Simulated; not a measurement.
The cell of MgTi₃O₄ is invented: species swapped into a database cell of LiV3O4 (I4/mmm, No. 139), with Mg on the Li sites and Ti on the V sites. Its size is a rough estimate.

```cif
data_structure
_symmetry_space_group_name_H-M 'I4/mmm'
_symmetry_Int_Tables_number 139
_cell_length_a 4.2908
_cell_length_b 4.2908
_cell_length_c 8.6363
_cell_angle_alpha 90.000
_cell_angle_beta 90.000
_cell_angle_gamma 90.000
_cell_volume 159.00
loop_
_atom_site_label
_atom_site_type_symbol
_atom_site_symmetry_multiplicity
_atom_site_Wyckoff_symbol
_atom_site_fract_x
_atom_site_fract_y
_atom_site_fract_z
_atom_site_occupancy
Mg1 Mg 2 a 0.00000 0.00000 0.00000 1
Ti1 Ti 2 b 0.50000 0.50000 0.00000 1
Ti2 Ti 4 d 0.50000 0.00000 0.25000 1
O1 O 4 c 0.50000 0.00000 0.00000 1
O2 O 4 e 0.00000 0.00000 0.24867 1
```

Method: DFT PBE, scalar-relativistic, plane waves, PAW. Cutoff 420 eV, Gaussian smearing, Γ-centred meshes. Cell and atoms relax first on a coarse mesh, the cell is then made exact in the group found at 0.06 to 0.08 Å, and last on a converged mesh; the steps can't lower the symmetry of their start. Collinear spin, starting moments Ti 1.0 (×3) μB.

A guess keeps its type if space group and coordination stay and the shape of the cell changes little (axis ratios within about 15 %, angles within 6°); the volume may change.

Task: Does it keep its structure type, or change into something else?

Result: It keeps its type. The symmetry stays I4/mmm (No. 139). The volume per atom shrinks by 0.6 %, from 9.9 to 9.9 Å³. The shortest distance goes from 2.15 Å (Mg–O and Ti–O) to 2.02 Å (Mg–O). The ratio c/a of the conventional cell changes by a factor of 0.99. Counting neighbours within 15 % of an atom's shortest distance, the start has Mg 6, O 6, Ti 6 and the end Mg 6, O 6, Ti 6.

The zero of energy is the elements' standard structures at the same level (O₂ as a molecule); no fitted shifts are applied.

Task: At what energy does it end?

Result: −2.29 eV/atom.

The last run used collinear spin, a 10×10×10 mesh for its 8-atom cell and Gaussian smearing of 0.10 eV. No Hubbard U is applied to the open shell of Ti. Another magnetic order may lie lower. Symmetry constrained the relaxation, so the result can be a saddle point. Another cell of the same search, in P-3m1, lies 59 meV/atom lower, so this cell isn't the stable form at this level.

Cost: 3 of the runs behind this (PBE cell relaxation; inputs of 8 atoms) took 83 s to 3.8 min of wall time each, on one thread of Intel Xeon at 2.7 GHz. Launch command: `dft run input.yaml --threads 1 --pin off --max-ram 2560MiB --backend cpu --events-out ev --progress --plain --runs-dir out`. The hosts were shared with other jobs. The program was a development build.
